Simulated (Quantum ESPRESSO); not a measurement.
Runs of Quantum ESPRESSO 7.5 on VAs. Symmetry: Pm-3m, No. 221, cubic system. Conventional cell: a = 3.068 Å, b = 3.068 Å, c = 3.068 Å, α = 90.00°, β = 90.00°, γ = 90.00°. V (site symmetry m-3m) has 8 As at 2.66 Å as nearest neighbours. As (site symmetry m-3m) is surrounded by 8 V at 2.66 Å. The cell was built by a generator and needn't be a form met in nature.

```tsv
potentials or basis	cutoff (eV)	form of the LDA correlation	gap on the mesh (eV)	pressure (GPa)	moment (μB)
GBRV 1.5 LDA	612	PZ81	none	-9.3	0.00
JTH 2.0 LDA	490	PW92	none	-9.8	0.00
PseudoDojo 0.4.1 SR LDA standard	1143	PW92	none	-10.2	0.00
PseudoDojo 0.4.1 SR LDA stringent	1361	PW92	none	(a)	0.00
```

Alike in all rows: task band structure; level LDA; spin collinear, ferromagnetic start; cell as given; k mesh 9 × 9 × 9; smearing fermi-dirac 0.05 eV.

Task: Fill in the values left out.

Result: (a) -10.4.

Caveats: some levels on the path didn't converge (some runs); the cutoff is low for these files, which shifts pressure and relaxed volume (some runs).

A k mesh can miss the band edges, and the runs leave out spin-orbit coupling on As.

A gap of «none» marks a metal or a gap under the smearing width.

The runs don't all hold the same shells in valence.

Runs at the PBE level aren't shown here.

Timing: 4 timed runs behind this (LDA band structure; inputs of 2 atoms) took 68 s to 4.2 min of wall time each, on one thread of Arm Neoverse V1. The hosts were shared with other jobs.
